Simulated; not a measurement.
Cu Kα1 powder pattern (kinematic, no thermal factors).
2θ (°) (relative intensity): 20.12 (8), 21.20 (7), 26.47 (6), 33.47 (45), 35.87 (28), 37.78 (100), 40.89 (32), 43.16 (5), 43.72 (2), 53.08 (18), 54.49 (33), 55.51 (1), 56.88 (47), 58.68 (2), 61.58 (1), 63.20 (1), 65.48 (14), 66.97 (5), 69.75 (2), 70.32 (24), 76.04 (3), 78.45 (6), 79.54 (5), 80.70 (10), 88.18 (2), 88.64 (2)

The pattern is computed from a structure relaxed with DFT PBE, scalar-relativistic, plane waves, PAW. No spin polarisation. Its elements are As, Ga, N.

Q: Give the structure.

A: Ga4AsN3.
Space group I4/mmm (No. 139). a = 4.759 Å, b = 4.759 Å, c = 8.820 Å, α = 90.00°, β = 90.00°, γ = 90.00°
| atom | site | symmetry | x | y | z |
| --- | --- | --- | --- | --- | --- |
| Ga | 4c | mmm. | 0.0000 | 0.5000 | 0.0000 |
| Ga | 4e | 4mm | 0.0000 | 0.0000 | 0.2798 |
| As | 2a | 4/mmm | 0.0000 | 0.0000 | 0.0000 |
| N | 4d | -4m2 | 0.0000 | 0.5000 | 0.2500 |
| N | 2b | 4/mmm | 0.5000 | 0.5000 | 0.0000 |

A pattern alone doesn't exclude other cells with like lines; this is the one computed.

Another cell of Ga4AsN3 relaxed alike, in P-4m2, lies 0.60 eV/atom lower, so this cell isn't the stable form at this level.

The structure comes from a generated guess; another structure or a mixture of phases may lie lower.

Wall-clock times with 8 atoms in the input, where recorded: PBE cell relaxation (2 runs), 4.3 to 4.9 min each; PBE single point, 5.1 min. They ran on one thread of Arm Neoverse V1. Launch command: `dft run input.yaml --threads 1 --pin off --max-ram 2560MiB --backend cpu --events-out ev --progress --plain --runs-dir out`. This isn't a like-for-like benchmark. The hosts were shared, and the program was a development build.
